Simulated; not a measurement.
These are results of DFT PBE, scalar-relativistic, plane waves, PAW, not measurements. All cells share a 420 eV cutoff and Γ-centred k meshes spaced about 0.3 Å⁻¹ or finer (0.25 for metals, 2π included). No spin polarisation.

Relaxed forms of MgBF2:

Cell 1.

```
CELL_PARAMETERS angstrom
2.66409 -1.53861 0.00000
2.66409 1.53861 0.00000
-0.11909 0.00000 6.93939
ATOMIC_POSITIONS crystal
Mg 0.95530 0.95530 0.24572
B 0.62739 0.62739 0.49378
F 0.63164 0.63164 0.68260
F 0.28567 0.28567 0.11115
```

Cell 2.

```
CELL_PARAMETERS angstrom
3.10809 0.00000 0.00000
-0.60637 4.31092 0.00000
-0.69790 -0.67033 6.59099
ATOMIC_POSITIONS crystal
Mg 0.18927 0.90912 0.29106
Mg 0.81073 0.09088 0.70894
B 0.24739 0.54840 0.97148
B 0.75261 0.45160 0.02852
F 0.69780 0.77594 0.44723
F 0.30220 0.22406 0.55277
F 0.27138 0.80766 0.82090
F 0.72862 0.19234 0.17910
```

Task: Order them by Kohn–Sham gap, widest first, and say which is lowest in energy.

Result: Gaps on the mesh: 0.76 eV for cell 2, none for cell 1. Lowest in energy is cell 2; cell 1 lies 414 meV/atom higher. The lowest form also has the widest gap. Counting F atoms around B and Mg (those within 1.25 times the shortest such distance or 1.15 times the sum of covalent radii): cell 1 (Cm, 14.2 Å³/atom) has Mg 3, B 1; cell 2 (P-1, 11.0 Å³/atom) has Mg 5, B 1 and B–B chains (shortest 1.63 Å).

Gaps are read on each cell's k mesh and can be smaller between its points; Kohn–Sham gaps at this level usually fall short of measured ones, and a small gap can close altogether. No dispersion correction is applied, so the spacing and binding between layers, chains or molecules are poorly described (Cm), and this can change margins and order among such cells. In Cm an odd number of electrons in the primitive cell allows no gap without spin; a larger cell or a magnetic state could open one. Trial moments fell under 0.15 μB along the way in Cm; another start might hold them. With atoms moved at random, cell 2 came back. Cell 1 had no clear such test and can be a saddle point. Some types were kept out of the candidates beforehand, so the set may lack a known form.

Wall times, where recorded: PBE single point (2 runs, 4 atoms), 18 to 24 s each on one thread; PBE cell relaxation (2 runs, 4 to 8 atoms), 2.5 to 6.2 min each on one thread; PBE phonon run, 23 min on 3 threads. They ran on Arm Neoverse V1. Launch command of the longest: `dft run input.yaml --threads 3 --pin off --max-ram 7680MiB --backend cpu --events-out ev --progress --plain --runs-dir out`. Each time covers all that its run computed. The hosts were shared, and the program was a development build.
